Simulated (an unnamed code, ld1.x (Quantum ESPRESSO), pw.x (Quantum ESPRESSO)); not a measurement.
## Br: does the RRKJ potential hold in the solid?

```
Element                 : Br (Z = 35)
Generator               : ld1.x (Quantum ESPRESSO) 7.5
Type                    : norm-conserving RRKJ (Kleinman–Bylander form)
Functional              : PBE
Relativity              : scalar-relativistic
Frozen core             : [Ar] 3d10
Valence charge          : 7
Reference configuration : 4s2 4p5
Partial waves           : 4s (bound): rc 1.40 bohr; 4p (bound): rc 1.85 bohr; 4d channel at -0.1 Ry: rc 1.80 bohr
Local potential         : all-electron potential smoothed inside 1.25 bohr (lloc = -2)
Core correction         : none
rho0                    : 0.005
```

Crystal test: diamond Br in pw.x 7.5, no spin, 8³ k-points, Fermi–Dirac smearing 0.01 Ry, cutoffs 100/400 Ry. The reference is all-electron LAPW (unnamed code) with the same functional, mesh and smearing; V0 and B0 come from Birch–Murnaghan fits to the pressures at five volumes. Errors are pseudo minus all-electron; Δ is the rms difference of the E(V) curves that follow from these fits, minima aligned, over ±6 % about the mean V0. Mesh and smearing are coarse, so the numbers serve the comparison and aren't converged zero-temperature values; the lattice is a test structure that the element need not adopt.

| V (Å³/atom) | P all-electron (GPa) | P pseudo (GPa) |
| --- | --- | --- |
| 41.738 | 0.80 | 0.71 |
| 42.837 | 0.37 | 0.29 |
| 43.935 | 0.00 | -0.08 |
| 45.033 | -0.31 | -0.39 |
| 46.132 | -0.58 | -0.65 |

All-electron: a0 = 7.058 Å (V0 = 43.94 Å³/atom), B0 = 13.6 GPa.

Pseudopotential: mean pressure error (GPa): -0.08; a0 (Å): 7.044; a0 error (%): -0.20; B0 error (%): +1.4; Δ (meV/atom): 0.8.

Q: At the middle volume, how do free energy and pressure move when the wave cutoff is lowered (ecutrho kept at four times it)?

A:

| cutoff (Ry) | shift of F (meV/atom) | shift of P (GPa) |
| --- | --- | --- |
| 45 | +192.5 | -0.97 |
| 60 | +69.0 | -0.87 |
| 80 | +7.4 | -0.19 |

The run at the middle volume (29 k-points, 6 iterations) took about 44 s on one core of a shared host (Intel(R) Xeon(R) 6975P-C, 192 threads, 756 GiB, load 120).
